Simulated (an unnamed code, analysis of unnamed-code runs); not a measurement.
# Migration in SnO2 (P4_2/mnm): Be_i hop between interstitial places, charge 0, part 2 of 5

How high is the barrier when Be changes place in SnO2 (P4_2/mnm)? The case: Be_i hop between interstitial places, charge 0, in a cell of 72 host atoms with 1 Be put in.

unnamed code; plane-wave PAW DFT, PBEsol; nudged elastic band between two relaxed defect structures; PAW set soft_1.

So far: Set-up; Relaxation of the start point, charge 0.

## (3) Relaxation of the end point, charge 0

Level of this step: plane-wave PAW DFT, PBEsol; relaxation of all atoms of a defect supercell; PAW set soft_1 (unnamed code).

The end point is relaxed in the same cell and settings, so that the two energies compare. Atoms more than 3.2 Å from the middle of the hop start where the first relaxation left them, the nearer ones on or close to their ideal places, with small random displacements.

Input file q0.end/input.yaml:

```yaml
crystal:
  lattice:
    - [9.53562392, 0.0, 0.0]
    - [0.0, 9.53562392, 0.0]
    - [0.0, 0.0, 9.63570775]
  atoms:
    - { symbol: Sn, position: [0.24983108, 0.25052277, 0.16927963] }
    - { symbol: Sn, position: [0.00390597, 0.00208438, 0.00017124] }
[... 4 atom lines left out ...]
    - { symbol: Sn, position: [0.25, 0.25, 0.5] }
[... 1 atom line left out ...]
    - { symbol: O, position: [0.09686392, 0.40313608, 0.5] }
[... 3 atom lines left out ...]
    - { symbol: Sn, position: [0.25, 0.25, 0.83333333] }
    - { symbol: Sn, position: [0.0, 0.0, 0.66666667] }
    - { symbol: O, position: [0.09686392, 0.40313608, 0.83333333] }
[... 1 atom line left out ...]
    - { symbol: O, position: [0.15313608, 0.15313608, 0.66666667] }
[... 14 atom lines left out ...]
    - { symbol: Sn, position: [0.0, 0.5, 0.66666667] }
[... 10 atom lines left out ...]
    - { symbol: Sn, position: [0.75, 0.25, 0.5] }
[... 2 atom lines left out ...]
    - { symbol: O, position: [0.90313608, 0.09686392, 0.5] }
[... 5 atom lines left out ...]
    - { symbol: O, position: [0.90313608, 0.09686392, 0.83333333] }
[... 1 atom line left out ...]
    - { symbol: O, position: [0.84686392, 0.34686392, 0.66666667] }
[... 18 atom lines left out ...]
    - { symbol: Be, position: [0.0, 0.25, 0.5833] }
basis:
  ecutwfc: 420
  xc_grid: 2
hamiltonian:
  xc: pbesol
  pseudopotentials: { kind: paw, paw: { folder: soft_1 }, xc_functional: pbe }
kpoints:
  mp_grid: { grid: [1, 1, 1], shift: [0.25, 0.25, 0.25] }
scf:
  occupations: { method: fixed }
  max_iter: 100
output:
  forces: true
relax:
  f_tol: 0.02
  max_steps: 70
  random_displacement: { amplitude: 0.01, seed: 1249 }
```

Run with:

```sh
$ dft run input.yaml --threads 4 --pin off --max-ram 8478MiB --backend cpu --events-out ev --progress --plain --runs-dir out
```

Numbers of over 12 decimals in the logs are rounded to 6 here.

The log of the run:

```text
[...]
Crystal: 73 atoms, lattice volume = 876.157 Å³
Basis set: ecut = 420 eV, 17081 PW (Γ), exchange–correlation on 128×128×144 points (8 copies of the dense FFT grid, shifted against one another)
Bands: 386, of which v1, the nominal top of the filled ones, is band 313 counted from 1 (312 counted from 0)
Symmetry: 1 space group operations
k-points: 1
[...]
SCF iter   1: F=—  HF=-169814.127397 eV  |F-HF|=—  |Δ(HF+E_count)|=         —  Δρ=6.81e-2  dr2=3.06e1  ethr=3.10e-3  ⟨swp⟩=4.0  Hψ=1245  notcnv=0  defer=70
[...]
SCF iter   9: F=-169807.170560 eV  HF=-169807.170561 eV  |F-HF|=7.21e-7  |Δ(HF+E_count)|=   1.59e-5  Δρ=1.82e-5  dr2=2.70e-6  ethr=1.60e-9  ⟨swp⟩=4.0  Hψ=1161  notcnv=0
SCF 1 converged in 9 iterations: F = -169807.170560 eV  dr2 = 2.70e-6
[...]
--- Relaxed structure (7 steps of the walk, 6 accepted, 0 SCFs on fresh bases) ---
  F+E_penalty+E_count = -169810.99798841 eV   max|allowed force component| = 1.733e-2 eV/Å
  atoms:
    - { symbol: Sn, position: [0.249850, 0.250615, 0.164407] }
    - { symbol: Sn, position: [0.000592, 0.000297, 0.002521] }
    [... 6 atoms left out ...]
    - { symbol: O, position: [0.082828, 0.381681, 0.507477] }
    [... 4 atoms left out ...]
    - { symbol: Sn, position: [0.002228, -0.016563, 0.672578] }
    - { symbol: O, position: [0.096647, 0.408295, 0.832110] }
    [... 1 atom left out ...]
    - { symbol: O, position: [0.131246, 0.167524, 0.658791] }
    [... 14 atoms left out ...]
    - { symbol: Sn, position: [-0.002083, 0.516537, 0.672470] }
    [... 10 atoms left out ...]
    - { symbol: Sn, position: [0.733215, 0.247861, 0.494225] }
    [... 2 atoms left out ...]
    - { symbol: O, position: [0.916969, 0.118409, 0.507306] }
    [... 5 atoms left out ...]
    - { symbol: O, position: [0.903684, 0.092059, 0.832086] }
    [... 1 atom left out ...]
    - { symbol: O, position: [0.868997, 0.332575, 0.659677] }
    [... 18 atoms left out ...]
    - { symbol: Be, position: [-0.000126, 0.249826, 0.583113] }
[key lines of the parts left out:]
SCF converged after 7 iterations
Free energy (F): -169810.997988 eV
Fermi energy:    11.250973 eV
```

The job ended after 98 s (4 threads of Arm Neoverse V2, shared host; peak memory 1.8 GiB; 6.2 min of CPU time).

Relaxation path:

```csv
step,energy less that of the first step (eV),largest force component (eV/Å)
1,0.0000,4.8859
2,-3.3672,1.1308
3,-3.7235,0.5120
4,-3.8133,0.1311
5,-3.7770,0.5447
6,-3.8270,0.0341
7,-3.8274,0.0173
```

Relaxation step 5 was tried and not accepted.

The atoms that moved most (Å, from the sites as typed, ahead of the random displacement):

```csv
atom,dx,dy,dz,length
O17,-0.209,0.136,-0.075,0.261
O54,0.211,-0.137,-0.066,0.260
O9,-0.134,-0.205,0.073,0.256
O46,0.131,0.205,0.071,0.253
Sn43,-0.161,-0.021,-0.055,0.171
Sn14,0.021,-0.159,0.058,0.170
Sn7,0.159,0.020,-0.053,0.169
Sn32,-0.020,0.157,0.057,0.168
```

Neighbours of Be73 at the end:

```csv
atom,distance (Å)
O17,1.648
O54,1.651
O46,1.652
O9,1.655
Sn14,2.683
Sn43,2.683
Sn7,2.684
Sn32,2.685
```

Numbers from this step:

* free energy: -169810.9980 eV
* r.m.s. move of the farther half of the atoms: 0.03480 Å
* largest move from the ideal geometry of this structure, a common shift of the far atoms taken out: 0.2615 Å

The relaxation gained 3.827 eV and ended with a largest force component of 0.017 eV/Å. The end lies within 1 meV of the start.

[end of part 2 of 5]

[Logs are printed without paths, hosts, clocks, repeated set-up lines and the standing remarks that a program may print on its own settings, such as how far it seeks lower states.]

[Hosts, paths, dates, database ids (printed as entryN), source tags and the programs' standing remarks are cut or masked in the printed files.]
